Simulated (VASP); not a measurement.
# Si (P6_3/mmc) in VASP: further runs

The runs below take Si through relaxation of cell and atoms, with PBEsol.

All numbers are computed with VASP 6.6.1; they aren't measurements. Logs are shortened: lines on timing, memory, paths and dates and some standing lists are left out, and cuts for length are marked.

## 1. The cell of the first run

The structure is hexagonal, space group P6_3/mmc (No. 194). Conventional cell: a = 2.790 Å, b = 2.790 Å, c = 4.556 Å, α = 90.00°, β = 90.00°, γ = 120.00°. Si (site symmetry -6m2) has 12 Si at 2.79 Å within 3.7 Å.

## 2. Relaxation of cell and atoms, PBEsol, target pressure 10 GPa, at which the enthalpy is minimised

The input, INCAR:

```
SYSTEM = Si
PREC = Accurate
ENCUT = 500
EDIFF = 1E-7
ISMEAR = 0
SIGMA = 0.1
LREAL = .FALSE.
LASPH = .TRUE.
NELM = 120
ALGO = Normal
ISIF = 3
LWAVE = .FALSE.
LCHARG = .FALSE.
GGA = PS
IBRION = 2
NSW = 50
EDIFFG = -0.02
PSTRESS = 100.0
GGA_COMPAT = .FALSE.
NELMIN = 4
```

The input, KPOINTS:

```
regular mesh
0
G
  8 8 5
  0 0 0
```

The input, POSCAR:

```
Si
1.0
    2.7900000000      0.0000000000      0.0000000000
   -1.3950000000      2.4162108766      0.0000000000
    0.0000000000      0.0000000000      4.5560700000
Si
2
Direct
    0.3333333333      0.6666666667      0.2500000000
    0.6666666667      0.3333333333      0.7500000000
```

Potentials or basis: VASP PAW PBE potentials, release 64 (Si).

Started as:

```
cat potpaw_PBE.64/Si/POTCAR > POTCAR
mpirun -np 1 vasp_std > vasp.out
```

OUTCAR:

```text
SYSTEM = Si
   PREC = Accurate
   ENCUT = 500
   EDIFF = 1E-7
   ISMEAR = 0
   LREAL = .FALSE.
   LASPH = .TRUE.
   NELM = 120
   ISIF = 3
   GGA = PS
   IBRION = 2
   NSW = 50
   EDIFFG = -0.02
   PSTRESS = 100.0
   NELMIN = 4

 ion  position               nearest neighbor table
   1  0.333  0.667  0.250-   2 2.79   2 2.79   2 2.79   2 2.79   2 2.79   2 2.79
   2  0.667  0.333  0.750-   1 2.79   1 2.79   1 2.79   1 2.79   1 2.79   1 2.79

  LATTYP: Found a hexagonal cell.
 ALAT       =     2.7900000000
 C/A-ratio  =     1.6330000000

  Lattice vectors:

 A1 = (   2.7900000000,   0.0000000000,   0.0000000000)
 A2 = (  -1.3950000000,   2.4162108766,   0.0000000000)
 A3 = (   0.0000000000,   0.0000000000,   4.5560700000)

Analysis of symmetry for initial positions (statically):
=====================================================================
 Subroutine PRICEL returns:
 Original cell was already a primitive cell.

 Routine SETGRP: Setting up the symmetry group for a
 hexagonal supercell.

 Subroutine GETGRP returns: Found 24 space group operations
 (whereof 12 operations were pure point group operations)
 out of a pool of 24 trial point group operations.

The static configuration has the point symmetry D_3d.
 The point group associated with its full space group is D_6h.

Analysis of symmetry for dynamics (positions and initial velocities):
=====================================================================
 Subroutine PRICEL returns:
 Original cell was already a primitive cell.

 Routine SETGRP: Setting up the symmetry group for a
 hexagonal supercell.

 Subroutine GETGRP returns: Found 24 space group operations
 (whereof 12 operations were pure point group operations)
 out of a pool of 24 trial point group operations.

The dynamic configuration has the point symmetry D_3d.
 The point group associated with its full space group is D_6h.

 Subroutine INISYM returns: Found 24 space group operations
 (whereof 12 operations are pure point group operations),
 and found     1 'primitive' translations

----------------------------------------------------------------------------------------

                                     Primitive cell

  volume of cell :      30.7135

  direct lattice vectors                    reciprocal lattice vectors
     2.790000000  0.000000000  0.000000000     0.358422939  0.206935580  0.000000000
    -1.395000000  2.416210877  0.000000000     0.000000000  0.413871161  0.000000000
     0.000000000  0.000000000  4.556070000     0.000000000  0.000000000  0.219487409

  length of vectors
     2.790000000  2.790000000  4.556070000     0.413871161  0.413871161  0.219487409

  position of ions in fractional coordinates (direct lattice)
     0.333333333  0.666666667  0.250000000
     0.666666667  0.333333333  0.750000000

  ion indices of the primitive-cell ions
   primitive index   ion index
                 1           1
                 2           2

----------------------------------------------------------------------------------------

 KPOINTS: regular mesh

Automatic generation of k-mesh.
 Grid dimensions read from file:
 generate k-points for:    8    8    5

 Generating k-lattice:

  Cartesian coordinates                     Fractional coordinates (reciprocal lattice)
     0.044802867  0.025866948  0.000000000     0.125000000 -0.000000000  0.000000000
     0.000000000  0.051733895  0.000000000     0.000000000  0.125000000  0.000000000
     0.000000000  0.000000000  0.043897482     0.000000000  0.000000000  0.200000000

  Length of vectors
     0.051733895  0.051733895  0.043897482

  Shift w.r.t. Gamma in fractional coordinates (k-lattice)
     0.000000000  0.000000000  0.000000000

 Subroutine IBZKPT returns following result:
 ===========================================

 Found     30 irreducible k-points:

 Following reciprocal coordinates:
            Coordinates               Weight
  0.000000  0.000000  0.000000      1.000000
  0.125000  0.000000  0.000000      6.000000
  0.250000  0.000000  0.000000      6.000000
  0.375000  0.000000  0.000000      6.000000
  0.500000  0.000000  0.000000      3.000000
  0.125000  0.125000  0.000000      6.000000
[... 16 lines left out ...]
  0.250000  0.000000  0.400000     12.000000
  0.375000  0.000000  0.400000     12.000000
 [... further k-points ...]
   k-points           NKPTS =     30   k-points in BZ     NKDIM =     30   number of bands    NBANDS=      8
   number of dos      NEDOS =    301   number of ions     NIONS =      2
   total plane-waves  NPLWV =  14400
   dimension x,y,z NGX =    20 NGY =   20 NGZ =   36
   dimension x,y,z NGXF=    40 NGYF=   40 NGZF=   72
   ions per type =               2
   NGX,Y,Z   is equivalent  to a cutoff of  11.92, 11.92, 13.14 a.u.
   NGXF,Y,Z  is equivalent  to a cutoff of  23.83, 23.83, 26.27 a.u.
 SYSTEM =  Si
   PREC   = accura    normal or accurate (medium, high low for compatibility)
   ISTART =      0    job   : 0-new  1-cont  2-samecut
   ICHARG =      2    charge: 1-file 2-atom 10-const
   ISPIN  =      1    spin polarized calculation?
   LNONCOLLINEAR =      F non collinear calculations
   LSORBIT =      F    spin-orbit coupling
   LASPH  =      T    aspherical Exc in radial PAW
   ENCUT  =  500.0 eV  36.75 Ry    6.06 a.u.   5.09  5.09  8.31*2*pi/ulx,y,z
   NELM   =    120;   NELMIN=  4; NELMDL= -5     # of ELM steps
   EDIFF  = 0.1E-06   stopping-criterion for ELM
   LREAL  =      F    real-space projection
   EDIFFG = -.2E-01   stopping-criterion for IOM
   NSW    =     50    number of steps for IOM
   IBRION =      2    ionic relax: 0-MD 1-quasi-New 2-CG
   NFREE  =      1    steps in history (QN), initial steepest desc. (CG)
   ISIF   =      3    stress and relaxation
   ISYM   =      2    0-nonsym 1-usesym 2-fastsym
   POTIM  = 0.5000    time-step for ionic-motion
   TEBEG  =    0.0;   TEEND  =   0.0 temperature during run
   PSTRESS=  100.0 pullay stress
   NELECT =       8.0000    total number of electrons
   NUPDOWN=      -1.0000    fix difference up-down
   EMIN   =  10.00;   EMAX   =-10.00  energy-range for DOS
   EFERMI =   0.00;   METHOD = LEGACY
   ISMEAR =     0;   SIGMA  =   0.10  broadening in eV -4-tet -1-fermi 0-gaus
   EFERMI_NEDOS =   21; number of points for ismear=-14 and -15
   IALGO  =     38    algorithm
   IMIX   =      4    mixing-type and parameters
     AMIX     =   0.40;   BMIX     =  1.00
     AMIX_MAG =   1.60;   BMIX_MAG =  1.00
  volume/ion in A,a.u.               =      15.36       103.63
  Fermi-wavevector in a.u.,A,eV,Ry     =   1.045510  1.975728 14.872419  1.093092
  Thomas-Fermi vector in A             =   2.180309
   LORBIT       =      0    0 simple, 1 ext, 2 COOP (PROOUT), +10 PAW based schemes
   GGA     = PS    functional components
   LHFCALC =     F    Hartree Fock is set to
   AEXX    =    0.0000 exact exchange contribution
   IVDW    =     0    specifies the selected vdW correction
   LEPSILON=     F    determine dielectric tensor
   LRPA    =     F    only Hartree local field effects (RPA)
 conjugate gradient relaxation of ions
 non-spin polarized calculation
 Gauss-broadening in eV      SIGMA  =   0.10
  energy-cutoff  :      500.00
  volume of cell :       30.71
 maximum number of plane-waves:       794
   NGX = 11   NGY = 11   NGZ = 17

--------------------------------------- Ionic step        1  -------------------------------------------

 number of electron       8.0000000 magnetization

 Free energy of the ion-electron system (eV)
  ---------------------------------------------------
  ext. energy  EPLUGINS =         0.00000000
  ---------------------------------------------------
  free energy    TOTEN  =       -10.61674334 eV

  energy without entropy =      -10.60767716  energy(sigma->0) =      -10.61221025

 E-fermi :   9.4525     XC(G=0): -11.0093

 val. band max:        9.4231973088   @ k =   0.2500   0.1250   0.4000
 cond. band min:       9.5302384617   @ k =   0.5000   0.0000   0.0000
 fundamental gap:      0.1070411528
 Fermi energy:         9.4524671962

 k-point     1 :       0.0000    0.0000    0.0000
  band No.  band energies     occupation
      1      -4.5627      2.00000
      2       1.9090      2.00000
      3       2.7677      2.00000
      4      17.0016      0.00000
      5      17.0016      0.00000
      6      18.5538      0.00000
      7      18.5538      0.00000
      8      19.9182      0.00000
[... 243 lines left out ...]
 k-point    24 :       0.3750    0.0000    0.4000
  band No.  band energies     occupation
      1      -0.0084      2.00000
      2       1.3551      2.00000
      3       6.0322      2.00000
      4       7.3319      2.00000
      5      11.9433      0.00000
      6      13.6777      0.00000
      7      14.8713      0.00000
      8      14.9358      0.00000

 [... further k-points ...]

------------------------ aborting loop because EDIFF is reached ----------------------------------------

  FORCE on cell =-STRESS in cart. coord.  units (eV):
  Direction    XX          YY          ZZ          XY          YZ          ZX
  --------------------------------------------------------------------------------------
  -------------------------------------------------------------------------------------
  Total       -1.5600718     -1.5600718     -0.8402388      0.0000000     -0.0000000      0.0000000
  in kB      -81.3815075    -81.3815075    -43.8312536      0.0000000     -0.0000000      0.0000000
  external PRESSURE =    -168.8647562 kB  Pullay stress =     100.0000000 kB
[... 93 lines left out ...]
  FREE ENERGIE OF THE ION-ELECTRON SYSTEM (eV)
  ---------------------------------------------------
  free  energy   TOTEN  =       -10.6145952981 eV

  energy  without entropy=      -10.6036087186  energy(sigma->0) =      -10.60910201

  enthalpy is  TOTEN    =        -9.0161350495 eV   P V=        1.5984602486

[... ionic steps 4 to 9 ...]

--------------------------------------- Ionic step       10  -------------------------------------------

 number of electron       8.0000000 magnetization

------------------------ aborting loop because EDIFF is reached ----------------------------------------

  FORCE on cell =-STRESS in cart. coord.  units (eV):
  Direction    XX          YY          ZZ          XY          YZ          ZX
  --------------------------------------------------------------------------------------
  -------------------------------------------------------------------------------------
  Total        1.7696267      1.7696267      1.5078350     -0.0000000      0.0000000      0.0000000
  in kB      109.9867475    109.9867475     93.7157376     -0.0000000      0.0000000      0.0000000
  external PRESSURE =       4.5630775 kB  Pullay stress =     100.0000000 kB
[... 61 lines left out ...]
  enthalpy is  TOTEN    =        -9.1054586749 eV   P V=        1.6212319848

--------------------------------------- Ionic step       12  -------------------------------------------

 number of electron       8.0000000 magnetization

 Free energy of the ion-electron system (eV)
  ---------------------------------------------------
  ext. energy  EPLUGINS =         0.00000000
  ---------------------------------------------------
  free energy    TOTEN  =       -10.72007541 eV

  energy without entropy =      -10.71406896  energy(sigma->0) =      -10.71707218

 E-fermi :  11.6783     XC(G=0): -11.6979

 val. band max:       11.5428083356   @ k =   0.3750   0.1250   0.0000
 cond. band min:      11.7034247525   @ k =   0.3750   0.1250   0.2000
 fundamental gap:      0.1606164169
 Fermi energy:        11.6783085897

 k-point     1 :       0.0000    0.0000    0.0000
  band No.  band energies     occupation
      1      -3.8752      2.00000
      2       2.4294      2.00000
      3       3.5670      2.00000
      4      21.8050      0.00000
      5      22.3813      0.00000
      6      22.3813      0.00000
      7      23.2116      0.00000
      8      23.2116      0.00000
[... 243 lines left out ...]
 k-point    24 :       0.3750    0.0000    0.4000
  band No.  band energies     occupation
      1       1.3341      2.00000
      2       2.6767      2.00000
      3       8.4538      2.00000
      4       9.7101      2.00000
      5      13.3519      0.00000
      6      16.8342      0.00000
      7      17.7707      0.00000
      8      18.9346      0.00000

 [... further k-points ...]

------------------------ aborting loop because EDIFF is reached ----------------------------------------

  FORCE on cell =-STRESS in cart. coord.  units (eV):
  Direction    XX          YY          ZZ          XY          YZ          ZX
  --------------------------------------------------------------------------------------
  -------------------------------------------------------------------------------------
  Total        1.6127727      1.6127727      1.6095926     -0.0000000      0.0000000      0.0000000
  in kB       99.9460689     99.9460689     99.7489913     -0.0000000      0.0000000      0.0000000
  external PRESSURE =      -0.1196236 kB  Pullay stress =     100.0000000 kB
[... 17 lines left out ...]
  FREE ENERGIE OF THE ION-ELECTRON SYSTEM (eV)
  ---------------------------------------------------
  free  energy   TOTEN  =       -10.7200754072 eV

  energy  without entropy=      -10.7140689560  energy(sigma->0) =      -10.71707218

  enthalpy is  TOTEN    =        -9.1064324046 eV   P V=        1.6136430026

 reached required accuracy - stopping structural energy minimisation
```

Run time: 18 s. Hardware: 1 thread of Intel Xeon 6975P-C (Granite Rapids), shared host; peak memory 0.13 GiB.

Results:

```
Free energy                                            : -10.7201 eV
Relaxed volume                                         : 12.93 Å³/atom
Relaxed cell                                           : a = 2.558 Å, b = 2.558 Å, c = 4.564 Å, α = 90.00°, β = 90.00°, γ = 120.00°
Space group after relaxing (to 0.05 Å)                 : P6_3/mmc (No. 194)
Energy change on relaxing (the enthalpy is what falls) : -51.7 meV/atom
Ionic steps                                            : 12
Pressure after relaxing                                : 10.0 GPa
Band gap on the k mesh                                 : zero (band 4 reaches 21.80 eV, above the bottom of band 5 at 8.97 eV)
```

Step by step:
| step | energy change (eV) | largest force (eV/Å) | pressure (GPa) | volume (Å³) |
| --- | --- | --- | --- | --- |
| 1 | 0.0000 | 0.0000 | -6.89 | 30.71 |
| 2 | 0.1429 | 0.0000 | 20.31 | 24.06 |
| 3 | 0.0021 | 0.0000 | 10.27 | 25.61 |
| 4 | -0.0186 | 0.0000 | 9.89 | 25.60 |
| 5 | -0.0699 | 0.0000 | 10.97 | 25.57 |
| 6 | -0.0348 | 0.0000 | 13.06 | 25.46 |
| 7 | -0.0818 | 0.0000 | 11.72 | 25.54 |
| 8 | -0.0821 | 0.0000 | 11.67 | 25.54 |
| 9 | -0.1250 | 0.0000 | 7.87 | 26.30 |
| 10 | -0.0983 | 0.0000 | 10.46 | 25.78 |
| 11 | -0.1099 | 0.0000 | 9.25 | 25.98 |
| 12 | -0.1033 | 0.0000 | 9.99 | 25.85 |

Final structure:
```cif
data_structure
_symmetry_space_group_name_H-M 'P 1'
_symmetry_Int_Tables_number 1
_cell_length_a 2.5576
_cell_length_b 2.5576
_cell_length_c 4.5638
_cell_angle_alpha 90.000
_cell_angle_beta 90.000
_cell_angle_gamma 120.000
_cell_volume 25.85
loop_
_atom_site_label
_atom_site_type_symbol
_atom_site_fract_x
_atom_site_fract_y
_atom_site_fract_z
_atom_site_occupancy
Si1 Si 0.33333 0.66667 0.25000 1
Si2 Si 0.66667 0.33333 0.75000 1
```

Levels at points of the mesh, in eV from the Fermi level:
```
           k point  band 1  band 2  band 3  band 4  band 5  band 6  band 7  band 8
(0.00, 0.00, 0.00)  -15.55   -9.25   -8.11   10.13   10.70   10.70   11.53   11.53
(0.50, 0.00, 0.00)   -8.43   -8.14   -2.49   -1.74   -1.73   -0.35    4.75    6.79
```

Caveat: the cell is relaxed towards a set pressure, so the enthalpy falls and the energy may rise; the volume moved by over 15 % at a fixed basis, so the end points are rough; the PAW data sets were made with another functional, which shifts forces and pressure a little.

## 3. Relaxation of cell and atoms, PBEsol, target pressure 20 GPa, at which the enthalpy is minimised

The input, INCAR:

```
SYSTEM = Si
PREC     = Accurate       ! precision mode
ENCUT    = 500            ! plane-wave cutoff, eV
EDIFF    = 1E-7           ! SCF threshold, eV
ISMEAR   = 0              ! smearing method
SIGMA    = 0.1            ! smearing width, eV
LREAL    = .False.        ! projectors in reciprocal space
LASPH    = .True.         ! aspherical terms in the spheres
NELM     = 120            ! most SCF steps
ALGO     = Normal         ! electronic algorithm
ISIF     = 3              ! what is computed and relaxed
LWAVE    = .False.        ! write WAVECAR
LCHARG   = .False.        ! write CHGCAR
GGA      = PS             ! functional
IBRION   = 2              ! ionic algorithm
NSW      = 50             ! ionic steps
EDIFFG   = -0.02          ! ionic threshold
PSTRESS  = 200.0        
GGA_COMPAT= .False.      
NELMIN   = 4
```

The input, KPOINTS:

```
Automatic mesh
0
Gamma
  8 8 5
  0 0 0
```

POSCAR is that of step 2.

Potentials or basis: VASP PAW PBE potentials, release 64 (Si).

Started as:

```
cat potpaw_PBE.64/Si/POTCAR > POTCAR
mpirun -np 1 vasp_std > vasp.out
```

Run time: 16 s. Hardware: 1 thread of Intel Xeon 6975P-C (Granite Rapids), shared host; peak memory 0.14 GiB.

Results (log left out):

```
Free energy                                            : -10.5564 eV
Relaxed volume                                         : 12.03 Å³/atom
Relaxed cell                                           : a = 2.501 Å, b = 2.501 Å, c = 4.441 Å, α = 90.00°, β = 90.00°, γ = 120.00°
Space group after relaxing (to 0.05 Å)                 : P6_3/mmc (No. 194)
Energy change on relaxing (the enthalpy is what falls) : +30.2 meV/atom
Ionic steps                                            : 11
Pressure after relaxing                                : 20.0 GPa
Band gap on the k mesh                                 : zero (band 4 reaches 23.17 eV, above the bottom of band 5 at 10.16 eV)
```

Stress tensor (GPa, compression positive):
```
20.09  0.00  0.00
 0.00 20.09  0.00
 0.00  0.00 19.81
```

The path:
```csv
step,energy change (eV),largest force (eV/Å),pressure (GPa),volume (Å³)
1,0.0000,0.0000,-6.89,30.71
2,0.9419,0.0000,59.05,20.62
3,0.1334,0.0000,19.58,24.19
4,0.1483,0.0000,20.47,24.07
5,0.1232,0.0000,19.90,24.06
6,0.0845,0.0000,19.71,24.04
7,0.0790,0.0000,21.12,23.97
8,0.0671,0.0000,20.39,24.00
9,0.0674,0.0000,20.44,24.00
10,0.0471,0.0000,19.17,24.16
11,0.0604,0.0000,20.00,24.06
```

Final structure:
```yaml
crystal:
  lattice:
    - [2.50086, 0.00000, 0.00000]
    - [-1.25043, 2.16581, 0.00000]
    - [0.00000, 0.00000, 4.44133]
  atoms:
    - { symbol: Si, position: [0.33333, 0.66667, 0.25000] }
    - { symbol: Si, position: [0.66667, 0.33333, 0.75000] }
```

Levels at points of the mesh, in eV from the Fermi level:
```csv
k point,band 1,band 2,band 3,band 4,band 5,band 6,band 7,band 8
"(0.00, 0.00, 0.00)",-16.28,-9.47,-8.63,10.43,11.30,11.30,11.90,11.90
"(0.50, 0.00, 0.00)",-8.80,-8.62,-2.46,-1.92,-1.54,-0.61,5.01,7.08
```

Caveat: the cell is relaxed towards a set pressure, so the enthalpy falls and the energy may rise; the volume moved by over 15 % at a fixed basis, so the end points are rough; the PAW data sets were made with another functional, which shifts forces and pressure a little.
